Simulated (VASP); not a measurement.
Wanted: the native input for a VASP 6.6.1 run.

```
Task                   : relaxation of cell and atoms
Functional             : LDA
Potentials or basis    : VASP PAW LDA potentials, release 64 (Mn_pv, Pd)
Cutoff                 : 600 eV
k mesh                 : 14 × 14 × 10
Occupations            : methfessel-paxton, width 0.1 eV
Spin                   : collinear spin, ferromagnetic start
Starting moments       : [4.0, 0.0] μB
Further INCAR settings : ALGO = Normal; EDIFF = 1e-06; AMIX = 0.2; BMIX = 0.0001; IBRION = 2; EDIFFG = -0.01; NSW = 90; ISIF = 3
```

The structure of MnPd lies in POSCAR:

```
MnPd
1.0
    2.8415681600      0.0000000000      0.0000000000
    0.0000000000      2.8415681600      0.0000000000
    0.0000000000      0.0000000000      3.6749609400
Mn Pd
1 1
Direct
    0.0000000000      0.0000000000      0.0000000000
    0.5000000000      0.5000000000      0.5000000000
```

The cell was built by a generator and needn't be a form met in nature.

These files were run (other wordings do the same):

INCAR

```
PREC = Accurate
ENCUT = 600
EDIFF = 1E-6
ISMEAR = 1
SIGMA = 0.1
LREAL = False
LASPH = True
NELM = 150
ALGO = Normal
ISIF = 3
LWAVE = False
LCHARG = False
ISPIN = 2
MAGMOM = 4 0
LORBIT = 11
LMAXMIX = 4
IBRION = 2
NSW = 90
EDIFFG = -0.01
AMIX = 0.2
BMIX = 1E-4
AMIX_MAG = 0.8
BMIX_MAG = 1E-4
```

KPOINTS

```
Automatic mesh
0
Gamma
  14 14 10
```

Potentials or basis: VASP PAW LDA potentials, release 64 (Mn_pv, Pd).

Command:

```sh
$ cat potpaw_LDA.64/Mn_pv/POTCAR potpaw_LDA.64/Pd/POTCAR > POTCAR
$ mpirun -np 1 vasp_std > vasp.out
```

Results of the run:

```yaml
Relaxed_volume: 13.80 Å³/atom
Relaxed_cell: a = 2.870 Å, b = 2.870 Å, c = 3.352 Å, α = 90.00°, β = 90.00°, γ = 90.00°
Space_group_after_relaxing_to_0.05_Å: P4/mmm (No. 123)
Energy_gained_by_relaxing: 53.2 meV/atom
Ionic_steps: 10
Pressure_after_relaxing: 0.0 GPa
Band_gap_on_the_k_mesh: none (metal or under the smearing width)
Net_moment: 4.25 μB per cell
Site_moments: Mn +3.68; Pd +0.40 μB
Valence_electrons_inside_the_program's_atomic_spheres: Mn 11.60; Pd 9.65
```

Wall time 11 min on 1 thread of Intel(R) Xeon(R) Platinum 8488C (Sapphire Rapids), with other jobs on the host, peak memory 0.35 GiB.
